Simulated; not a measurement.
Method: DFT PBE, scalar-relativistic, plane waves, PAW. All cells share a 420 eV cutoff and Γ-centred k meshes spaced at most about 0.3 Å⁻¹ (about 0.25 or finer for metals, 2π included). No spin polarisation.

These are static total energies at zero pressure.

Question: Which of these relaxed structures of Ta2Si2O is the lowest in energy?
A. Space group I4/mmm (No. 139), tetragonal, a = 5.110 Å, c = 6.300 Å. Around Ta lie 4 Si at 2.56 Å; Si is surrounded by 1 O at 1.78 Å and 4 Ta at 2.56 Å; O has 2 Si at 1.78 Å and 8 Ta at 3.00 Å.
B. Space group Immm (No. 71), orthorhombic, a = 4.051 Å, b = 4.887 Å, c = 7.311 Å. Around Ta lie 6 Si at 2.60–2.73 Å, 1 Ta at 2.74 Å, 2 O at 2.80 Å, 2 O at 3.06 Å and 4 Ta at 3.30 Å; around Si lie 2 O at 2.37 Å, 2 Si at 2.43–2.46 Å and 6 Ta at 2.60–2.73 Å; O has 4 Si at 2.37 Å, 4 Ta at 2.80 Å and 4 Ta at 3.06 Å.
C. Space group P4mm (No. 99), tetragonal, a = 3.328 Å, c = 6.525 Å. Around Ta on its first site lie 4 O at 2.38 Å and 4 Si at 2.71 Å; Ta on its second site has 1 O at 2.03 Å and 4 Si at 2.61 Å; Si has 4 Si at 2.35 Å, 4 Ta at 2.61–2.71 Å and 2 O at 2.99 Å; around O lie 1 Ta at 2.03 Å, 4 Ta at 2.38 Å and 4 Si at 2.99 Å.
D. Space group P6/mmm (No. 191), hexagonal, a = 4.008 Å, c = 6.661 Å. Ta has 1 O at 1.93 Å, 6 Si at 2.70 Å and 1 Ta at 2.80 Å; Si has 3 Si at 2.31 Å and 6 Ta at 2.70 Å; O has 2 Ta at 1.93 Å.
E. Space group I4/mmm (No. 139), tetragonal, a = 3.282 Å, c = 13.703 Å. Around Ta lie 4 Si at 2.59 Å, 4 O at 2.72 Å, 1 Ta at 2.85 Å and 4 Ta at 3.28 Å; around Si lie 4 Si at 2.32 Å and 4 Ta at 2.59 Å; O has 8 Ta at 2.72 Å.

Answer: C. The next of these, D, lies 30 meV/atom higher. C holds Si–Si nets (shortest 2.35 Å); D holds Si–Si nets (shortest 2.31 Å); B holds Si–Si chains (shortest 2.43 Å); E holds Si–Si nets (shortest 2.32 Å) (bonds between like non-metal atoms; other contacts aren't counted). All come from invented guesses. Shaken at random and relaxed again, D came back.

Spin–orbit coupling, which can matter for Ta, is left out. Cells without such a test can be saddle points. Some types were kept out of the candidates beforehand, so the set may lack a known form.
